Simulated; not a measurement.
An input:

```yaml
crystal:
  lattice:
    - [-1.6760216106, 1.3783321524, 1.228490411]
    - [1.3783321524, -1.6760216106, 1.228490411]
    - [3.1097625723, 3.1097625723, -1.7737091988]
  atoms:
    - { symbol: Mn, position: [0.9584853152, 0.0415146848, 0.0], spin: 3.0 }
    - { symbol: Mn, position: [0.7915146848, 0.2084853152, 0.5], spin: 3.0 }
hamiltonian:
  xc: revpbe
  pseudopotentials:
    kind: paw
    paw:
      Mn: "pseudopotentials/Mn.paw"
basis:
  ecutwfc: 420
  fft_grid_basis: typed
kpoints:
  mp_grid: { grid: [27, 27, 13], shift: [0, 0, 0] }
magnetization:
  spin_polarized: true
scf:
  occupations: { method: fermi_dirac, width: 0.05 }
```

Output

```
Engine: dft, x86_64-unknown-linux-gnu
Pseudopotentials: kind: paw
Pseudopotential: Mn, paw, valence charge 15, recommended cutoff 420 eV (normal) 
Functional definition: revPBE
  parameter kappa = 1.245
  parameter beta = 0.06672455060314922
  exchange = pbe_x(kappa = kappa, mu = beta*pi^2/3)
  correlation = pbe_c(beta = beta)
Crystal: 2 atoms, lattice volume = 21.724 Å³
Basis set: ecut = 420 eV, 403 PW (Γ)
Bands: 22, of which v1, the nominal top of the filled ones, is band 15 counted from 1 (14 counted from 0)
Symmetry: 4 space group operations
Space group: C2/c (ITA 15), of the structure as read, at distance tolerance 2.8e-5 Å
Magnetic group: BNS 15.85 (UNI 92), of the structure as read, at distance tolerance 2.8e-5 Å
k-points: 2464 of 9477
Non-local potential: Mn, projectors of the file, l = 0: 3, l = 1: 2, l = 2: 3, l = 3: 1
PAW form: soft (Blöchl's): semilocal exchange-correlation on the pseudo side does not see the compensation charge
PAW frozen core: Mn, regenerated for the run's functional, and the local potential with it (the file was generated under x = pbe(κ = 0.804, μ = 0.2195149727645171), c = pbe(β = 0.06672455060314922))
PAW one-centre angular grid: Mn, 590 points (default); XC on 64 Gauss nodes
Initial density: superposition of atomic densities (chi_scale 0.1, normalization cell)
Starting moments: Σ|m| = 6 μB on 2 of 2 sites
Initial wavefunctions: pseudopotential atomic-orbital guess
Functional: x = revpbe(κ = 1.245, μ = 0.2195149727645171), c = pbe(β = 0.06672455060314922)
SCF iter   1: F=—  HF=-7807.505528 eV  |F-HF|=—  |Δ(HF+E_count)|=         —  Δρ=3.60e-1 (↑3.60e-1 ↓1.93e-1)  dr2=5.68e0  dr2_m=1.48e1  M=0.769 μB ∫|m|=0.806 μB  β_m=0.30  ethr=3.10e-3  ⟨swp⟩=3.4  Hψ=379646  notcnv=0
Mixer restart at iter 1: flushing history
SCF iter   2: F=—  HF=-7803.846682 eV  |F-HF|=—  |Δ(HF+E_count)|=    3.66e0  Δρ=2.15e-1 (↑2.15e-1 ↓1.58e-1)  dr2=8.53e-1  dr2_m=6.85e0  M=0.893 μB ∫|m|=0.905 μB  β_m=0.55  ethr=3.10e-3  ⟨swp⟩=3.4  Hψ=238801  notcnv=0  defer=6963
SCF iter   3: F=—  HF=-7804.392978 eV  |F-HF|=—  |Δ(HF+E_count)|=   5.46e-1  Δρ=1.05e-1 (↑1.05e-1 ↓3.20e-2)  dr2=1.06e0  dr2_m=8.45e-1  M=0.360 μB ∫|m|=0.372 μB  β_m=0.52  ethr=2.84e-3  ⟨swp⟩=3.6  Hψ=197523  notcnv=0  defer=6701
SCF iter   4: F=—  HF=-7804.095700 eV  |F-HF|=—  |Δ(HF+E_count)|=   2.97e-1  Δρ=2.30e-2 (↑6.36e-3 ↓2.30e-2)  dr2=4.70e-2  dr2_m=3.89e-2  M=0.157 μB ∫|m|=0.169 μB  β_m=0.76  ethr=2.84e-3  ⟨swp⟩=3.3  Hψ=228292  notcnv=0  defer=6826
SCF iter   5: F=—  HF=-7804.130324 eV  |F-HF|=—  |Δ(HF+E_count)|=   3.46e-2  Δρ=5.39e-3 (↑5.39e-3 ↓2.83e-3)  dr2=7.67e-3  dr2_m=1.12e-3  M=-0.003 μB ∫|m|=0.015 μB  β_m=0.88  ethr=1.57e-4  ⟨swp⟩=3.1  Hψ=209634  notcnv=0  defer=5656
SCF iter   6: F=—  HF=-7804.127479 eV  |F-HF|=—  |Δ(HF+E_count)|=   2.85e-3  Δρ=1.35e-3 (↑4.80e-4 ↓1.35e-3)  dr2=2.96e-4  dr2_m=1.11e-4  M=-0.005 μB ∫|m|=0.005 μB  β_m=0.89  ethr=2.56e-5  ⟨swp⟩=2.0  Hψ=165504  notcnv=0  defer=5656
SCF iter   7: F=—  HF=-7804.127544 eV  |F-HF|=—  |Δ(HF+E_count)|=   6.57e-5  Δρ=2.35e-4 (↑1.73e-4 ↓2.35e-4)  dr2=1.33e-5  dr2_m=3.85e-6  M=0.000 μB ∫|m|=0.002 μB  β_m=0.94  ethr=9.87e-7  ⟨swp⟩=2.0  Hψ=139599  notcnv=0  defer=5656
SCF iter   8: F=—  HF=-7804.127548 eV  |F-HF|=—  |Δ(HF+E_count)|=   3.27e-6  Δρ=1.32e-4 (↑6.28e-5 ↓1.32e-4)  dr2=9.26e-7  dr2_m=1.80e-6  M=0.001 μB ∫|m|=0.001 μB  β_m=0.88  ethr=4.45e-8  ⟨swp⟩=2.2  Hψ=172468  notcnv=0  defer=5656
SCF iter   9: F=—  HF=-7804.127548 eV  |F-HF|=—  |Δ(HF+E_count)|=   1.17e-7  Δρ=5.17e-5 (↑3.48e-5 ↓5.17e-5)  dr2=4.65e-8  dr2_m=3.69e-7  M=0.000 μB ∫|m|=0.000 μB  β_m=0.94  ethr=3.09e-9  ⟨swp⟩=1.7  Hψ=140518  notcnv=0  defer=5656
SCF iter  10: F=—  HF=-7804.127548 eV  |F-HF|=—  |Δ(HF+E_count)|=   2.03e-8  Δρ=7.80e-6 (↑7.80e-6 ↓3.34e-6)  dr2=4.48e-9  dr2_m=5.69e-9  M=0.000 μB ∫|m|=0.000 μB  β_m=0.97  ethr=1.55e-10  ⟨swp⟩=2.4  Hψ=184646  notcnv=0  defer=5656
SCF iter  11: F=—  HF=-7804.127548 eV  |F-HF|=—  |Δ(HF+E_count)|=  8.45e-10  Δρ=1.35e-6 (↑1.35e-6 ↓4.67e-7)  dr2=3.74e-10  dr2_m=8.64e-11  M=0.000 μB ∫|m|=0.000 μB  β_m=0.96  ethr=1.49e-11  ⟨swp⟩=1.5  Hψ=125040  notcnv=0  defer=5656
SCF iter  12: F=-7804.127548 eV  HF=-7804.127548 eV  |F-HF|=2.00e-11  |Δ(HF+E_count)|=  6.09e-11  Δρ=2.59e-7 (↑2.29e-7 ↓2.59e-7)  dr2=3.67e-11  dr2_m=2.31e-13  M=0.000 μB ∫|m|=0.000 μB  ethr=1.25e-12  ⟨swp⟩=1.5  Hψ=272050  notcnv=0
SCF 1 converged in 12 iterations: F = -7804.127548 eV  dr2 = 3.67e-11
Symmetry: 2 space group operations
k-points: 2464 of 9477 (time reversal used)
Initial density: read from a saved state, or passed on in memory by an earlier SCF of this step, an earlier step, the calling program or the single point that the run made first
Starting moments: Σ|m| = 6 μB on 2 of 2 sites; this step starts from the density that it was given
Initial wavefunctions: those read from a saved state, or passed on in memory by an earlier step or the calling program
iter 1 solved again at ethr=1.00e-12 eV; its pass at ethr=3.33e-6 eV (dr2=3.69e-11 eV) is discarded
SCF iter   1: F=—  HF=-7804.127548 eV  |F-HF|=—  |Δ(HF+E_count)|=         —  Δρ=2.60e-7 (↑2.29e-7 ↓2.60e-7)  dr2=3.69e-11  dr2_m=2.32e-13  M=0.000 μB ∫|m|=0.000 μB  ethr=1.00e-12  ⟨swp⟩=1.0  Hψ=539541  notcnv=0
SCF iter   2: F=-7804.127548 eV  HF=-7804.127548 eV  |F-HF|=1.42e-10  |Δ(HF+E_count)|=  3.09e-11  Δρ=5.26e-7 (↑5.26e-7 ↓5.13e-7)  dr2=1.52e-10  dr2_m=2.40e-14  M=-0.000 μB ∫|m|=0.000 μB  ethr=1.00e-12  ⟨swp⟩=1.0  Hψ=377406  notcnv=0
SCF 2 converged in 2 iterations: F = -7804.127548 eV  dr2 = 1.52e-10
WARN: the run takes no state from an SCF along what the orbitals of the run's state read of its open shells (or to have them read: on a GPU, or by another smearing), with 2 of the crystal's symmetry operations given up: the memory left no room for the minimisation of its SCF, so that no field was tried
WARN: the starting moments were not kept: the SCF closed with an absolute magnetisation of 6.3e-7 μB, where they sum to 6 μB in size (2 sites). That is at most 0.1 of that sum. Measured as dr2_m measures the in/out step, that magnetisation stands 8.1e-14 eV from none, at or under the dr2_threshold of 1.0e-7 eV: it is no larger than a step whose dr2_m would equal this threshold. The system may hold no moment; this SCF shows only that its start led to no more than that. To try another start: raise the starting moments (crystal.atoms[].spin, magnetization.per_species, magnetization.initial_magnetization, or on a non-collinear deck that types none of these the spinor_matrix: blocks that start its atoms; where the total moment is fixed, keep their sum and leave initial_magnetization as it is; typed ones take the place of any that the run laid by itself, positive ones on a crystal's lanthanoids without a Hubbard term where scf.initial_density.shell_occupations: [] is typed) or, if the notice of its spin-set hold's release reads "site moments contracting" or "site moments show no strong build", lengthen the hold (scf.mixing.spin_hold: { on: { confirm: 4 } }). Each may lead to a state that holds a moment. A second SCF, from the converged charge density, with the starting moments and any scf.initial_density.shell_occupations laid on it anew, would have followed, and was not run: the deck does not ask for one (magnetization.retry_lost_moments is false, the default). To let it run, set magnetization.retry_lost_moments: true and run the deck again, where that key's refused combinations let it; where memory then withholds it, that run's warning says so.
SCF converged after 12 iterations
Magnetization: 0.0000 μB (15.0000 up, 15.0000 down)
Absolute magnetization: 0.0000 μB (∫|ρ↑−ρ↓|, with the PAW one-centre terms)
Spin contamination: 0.0000 ħ² per cell (⟨S²⟩ above its minimum at these occupations)
Per-site moments (μB) at R_I (Å): [(-2.3572469723260914e-8, 1.0221298552715021), (-2.3572469971269607e-8, 1.0221298552715021)]
Free energy (F): -7804.127548 eV
Harris-Foulkes:  -7804.127548 eV  (|F-HF|=2.00e-11)
Internal energy: -7804.104450 eV  (E = F + TS)
E sigma→0 (E₀):  -7804.115999 eV
Entropy (-TS):   -0.023098 eV (-11.549 meV/atom)
Fermi energy:    20.021640 eV
--- Per-component energies (eV) ---
  E_band       = -320.352058
  E_kinetic    = 616.300978
  E_local      = -3145.113825  (includes V_loc(G=0)·N_el)
  E_nonlocal   = 471.343393
  E_hartree    = 1309.191279
  E_xc         = -231.537101
  E_vxc        = -296.481658  (∫ρ·V_xc dr)
  E_paw        = -2599.050883  (= ΣΔE_a)
  E_vpaw       = -584.783910  (= ΣTr[D̂ρ^β])
  E_aug_tail   = -0.000017  (compensation charges beyond the density's cutoff)
  E_ewald      = -4225.167211
  E_core_change = -0.071063  (= ΣΔE_core)
  E_smearing   = -0.023098  (= −TS)
  E_closure    = 0.000000  (closes the sum)
  Σ components = -7804.127548   (vs F -7804.127548, Δ=0.00e0)
```

Run time: the run behind this (2 atoms in its input) took 96 s of wall time on 2 threads (processor not recorded). The program was a development build.
